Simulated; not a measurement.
# Trial structures of TiMo₄: starts and ends

Theory: DFT PBE, scalar-relativistic, plane waves, PAW. All cells share a 420 eV cutoff and Γ-centred k meshes spaced about 0.3 Å⁻¹ or finer (0.25 for metals, 2π included). No spin polarisation in the final relaxations.

Each guess was relaxed in cell and atoms at zero pressure, within the symmetry of its start. These are static total energies at zero pressure. Coordination counts all near atoms (those within 1.25 times the shortest distance at each site; a plus sign parts nearer from farther groups).

```
guess                            made from  start group  V start (Å³/atom)  end group  V end (Å³/atom)  coordination at the end  gap on mesh (eV)  E over the lowest end (meV/atom)
    1  a cell proposed by chemical analogy         I4/m               16.4          ?                ?                        ?                 ?                                 ?
    2  a cell proposed by chemical analogy       I4/mmm               16.4     I4/mmm             15.8           Ti 8+6, Mo 8+6                 0                                21
    3  a cell proposed by chemical analogy         R-3m               16.4       R-3m             15.8           Ti 8+6, Mo 8+6                 0                                 0
    4  a cell proposed by chemical analogy         C2/m               16.4       C2/m             15.8           Ti 8+6, Mo 8+6                 0                                39
    5  a cell proposed by chemical analogy         Fmmm               16.4       Fmmm             15.9           Ti 8+6, Mo 8+6                 0                                89
```

Guess 1 as it starts:

```yaml
crystal:
  lattice:
    - [-3.57750, 3.57750, 1.60000]
    - [3.57750, -3.57750, 1.60000]
    - [3.57750, 3.57750, -1.60000]
  atoms:
    - { symbol: Ti, position: [0.00000, 0.00000, 0.00000] }
    - { symbol: Mo, position: [0.80000, 0.60000, 0.40000] }
    - { symbol: Mo, position: [0.60000, 0.20000, 0.80000] }
    - { symbol: Mo, position: [0.20000, 0.40000, 0.60000] }
    - { symbol: Mo, position: [0.40000, 0.80000, 0.20000] }
```

Q: Fill in the missing row: what does this guess relax into, and where does it rank?

A: It ends in Ti and Mo ordered on bcc sites, space group I4/m (No. 87), with a = 7.070 Å, c = 3.154 Å, 15.8 Å³/atom and no gap; its coordination is Ti 8+6, Mo 8+6. It lies 14 meV/atom over the lowest end, above guess 3 and within the noise of guess 2. Counting all near atoms, this end and the lowest (guess 3) both have Ti 8+6, Mo 8+6.

```
Ti Mo
1.0
    -3.53496    3.53496    1.57707
     3.53496   -3.53496    1.57707
     3.53496    3.53496   -1.57707
Ti Mo
1 4
Direct
  0.00000 0.00000 0.00000
  0.80303 0.60236 0.40539
  0.60236 0.19697 0.79934
  0.19697 0.39764 0.59461
  0.39764 0.80303 0.20066
```

Formation energies are uncorrected and refer to the elements' standard structures at the same level.

Q: Is the lowest end bound against the elements?

A: Yes: its formation energy is −0.14 eV/atom. A negative formation energy is needed for stability but isn't enough: competing phases decide.

The k mesh leaves some 4 meV/atom of noise in the energy of each metallic cell. With atoms moved at random, R-3m came back. Without a clear test, and held by symmetry: I4/m, I4/mmm, C2/m and Fmmm. A lower structure may well exist outside this small set. Some types were kept out of the candidates beforehand, so the set may lack a known form.

Time and hardware: 10 of the runs behind this (PBE cell relaxation; inputs of 5 atoms) took 16 s to 5.4 min of wall time each (median 77 s), on one thread of Arm Neoverse V2. Launch command: `dft run input.yaml --threads 1 --pin off --max-ram 2560MiB --backend cpu --events-out ev --progress --plain --runs-dir out`. The hosts were shared, so the times are rough. The program was a development build.
